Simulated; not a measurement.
Theory: DFT PBE, scalar-relativistic, plane waves, PAW. All cells share a 420 eV cutoff and Γ-centred k meshes spaced about 0.3 Å⁻¹ or finer (0.25 for metals, 2π included). No spin polarisation.

Temperature and zero-point effects are left out.

Compare these two cells of AlN2F, each relaxed at this level.

1.

Space group Pmmm (No. 47). a = 3.095 Å, b = 3.759 Å, c = 3.806 Å, α = 90.00°, β = 90.00°, γ = 90.00°
```csv
atom,site,symmetry,x,y,z
Al,1a,mmm,0.0000,0.0000,0.0000
N,2s,mm2,0.5000,0.0000,0.6636
F,1e,mmm,0.0000,0.5000,0.0000
```

2.

Space group Imma (No. 74). a = 5.486 Å, b = 6.131 Å, c = 4.816 Å, α = 90.00°, β = 90.00°, γ = 90.00°
```json
{"atom": "Al", "site": "4a", "symmetry": "2/m..", "x": "0.0000", "y": "0.0000", "z": "0.0000"}
{"atom": "N", "site": "8g", "symmetry": ".2.", "x": "0.2500", "y": "0.6476", "z": "0.2500"}
{"atom": "F", "site": "4e", "symmetry": "mm2", "x": "0.0000", "y": "0.2500", "z": "0.2080"}
```

**Question.** Which would you expect to be lower, and how large is the difference?

**Answer.** Cell 2 is lower, by 50 meV/atom. Cell 1 has space group Pmmm (No. 47), 11.1 Å³/atom and no gap on its mesh; cell 2 has space group Imma (No. 74), 10.1 Å³/atom and no gap. Counting F or N atoms around Al (for each partner element, those within 1.25 times its shortest distance or 1.15 times the sum of covalent radii, where it is the nearest in units of that sum or under 1.3), cell 1 and cell 2 both have Al 6. Cell 1 and cell 2 both hold N–N pairs. The denser one is the lower, and pressure would at first widen the difference. Both come from trial cells of a structure search.

The zero gap of Imma may come from the functional, which often closes small gaps, or the cell may be a true semimetal. Trial moments fell under 0.15 μB along the way in Pmmm and Imma; another start might hold them. With atoms moved at random, cell 1 and cell 2 came back.

Wall time of the runs, where recorded: PBE single point (4 runs, 4 to 8 atoms), 7.1 to 28 s each on one thread; PBE cell relaxation (2 runs, 4 to 8 atoms), 53 to 54 s each on one thread; PBE phonon run, 11 min on 3 threads. They ran on Arm Neoverse V2. Launch command of the longest: `dft run input.yaml --threads 3 --pin off --max-ram 7680MiB --backend cpu --events-out ev --progress --plain --runs-dir out`. This isn't a like-for-like benchmark. The hosts were shared, and the program was a development build.
